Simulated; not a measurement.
**Formation energy of IrAs₂ (CdI2-type structure)**

Method: PBEsol, scalar-relativistic; no spin polarisation; PAW, 420 eV, Γ-centred 10×10×6 mesh, 0.05 eV Gaussian smearing; PAW files: the program's generated set soft_2.

The start was a prototype's sites filled with these elements. The Crystallography Open Database lists the compound in space group P21/c, so this is a trial structure.

It takes space group P-3m1 (No. 164, trigonal). The conventional cell has a = 3.453 Å, b = 3.453 Å, c = 5.120 Å, α = 90.00°, β = 90.00°, γ = 120.00°. Ir (site symmetry -3m) is surrounded by 6 As at 2.49 Å. Around As (site symmetry 3m) lie 3 Ir at 2.49 Å. (Neighbours are counted to 15 % beyond the shortest distance.)

The elements were computed in their standard states with the same datasets, cutoff and functional. Absolute energies hang on the potentials; compare differences alone.

Energy of the relaxed cell (3 atoms, smearing extrapolated to zero): -21425.187 eV. Elements, in eV/atom: Ir -11799.036, As -4813.023.

Question: What is the formation energy?

Answer: [-21425.187 − (1 × -11799.036 + 2 × -4813.023)] / 3 = -0.04 eV/atom, or -3 kJ per mole of atoms.

The value is for 0 K, without zero-point energy. A negative value shows stability against the elements alone, not against other compounds or structures.

With 47 valence electrons in the calculation's cell and no magnetic order, the bands, two electrons each, can't all be full or empty: band theory demands a metal. (Only strong correlation, outside this picture, could make a Mott insulator of it.)

These numbers lack spin–orbit coupling. Spin polarisation wasn't tried.

Run time: the PBEsol single point behind this (3 atoms in its input) needed 7.8 s of wall time on 4 threads (processor not recorded). The program was a development build.
